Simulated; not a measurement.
# Zone-centre phonons of Si2SnGe: input and output

The calculation used DFT LDA, scalar-relativistic, plane waves, PAW.

Launched with:
```bash
dft run input.yaml --threads 2 --pin off --max-ram 7168MiB --backend cpu --events-out ev --progress --plain --runs-dir out
```

Input (bare energies are in eV):
```yaml
crystal:
  lattice:
    - [2.0238824154, 1.1684890574, 6.6362330687]
    - [-2.0238824154, 1.1684890574, 6.6362330687]
    - [0.0, -2.3369781147, 6.6362330687]
  atoms:
    - { symbol: Si, position: [0.0053593841, 0.0053593841, 0.0053593841] }
    - { symbol: Si, position: [0.4952126407, 0.4952126407, 0.4952126407] }
    - { symbol: Sn, position: [0.6244586224, 0.6244586224, 0.6244586224] }
    - { symbol: Ge, position: [0.1249693529, 0.1249693529, 0.1249693529] }
basis:
  ecutwfc: 420
kpoints:
  mp_grid: { grid: [12, 12, 12] }
hamiltonian:
  xc: lda
scf:
  occupations: { method: fermi_dirac, width: 0.15 }
output:
  eigenvalues: true
phonons:
  method: dfpt
  eigenvectors: true
```

The end of the output:
```
--- Phonons (Γ-DFPT): 8 representative perturbations + reference, on 476 of 1728 k-points (Σ response iterations 25) ---
  k mesh reduced under 2 symmetry operations, with k and −k counted as one. Each operation leaves every solved perturbation unchanged. A smaller set is not used because it would not reduce the number of displacements ...
  ASR residual: 7.773e-5 → 0.000e0 eV/Å²; symmetrization residual: 2.492e-5 eV/Å²
  ASR residual per site (eV/Å²): 1.93e-5 8.58e-6 7.77e-5 3.67e-5
  Γ frequencies (cm⁻¹): 0.00 0.00 0.00 61.44 61.44 193.04 352.48 356.77 356.77 363.49 363.49 383.29
  non-analytic LO–TO correction: not included (Born effective charges unavailable; polar crystals: no LO–TO splitting at Γ)
```

It took 3.5 min on 2 threads of AMD EPYC 9R45 96-Core Processor (Zen 5), with other jobs on the host, peak memory 3.7 GiB.

The cell was built by swapping an element in a database structure (itself possibly hypothetical) and relaxing; it need not be the stable form of this composition. Without a gap, frequencies and elastic constants depend on the k mesh and the smearing, soft modes and shear constants most.

The bands only touch here, so at this level the crystal is a zero-gap semiconductor or semimetal, not an ordinary metal; spin–orbit coupling, left out, can open or move such a gap.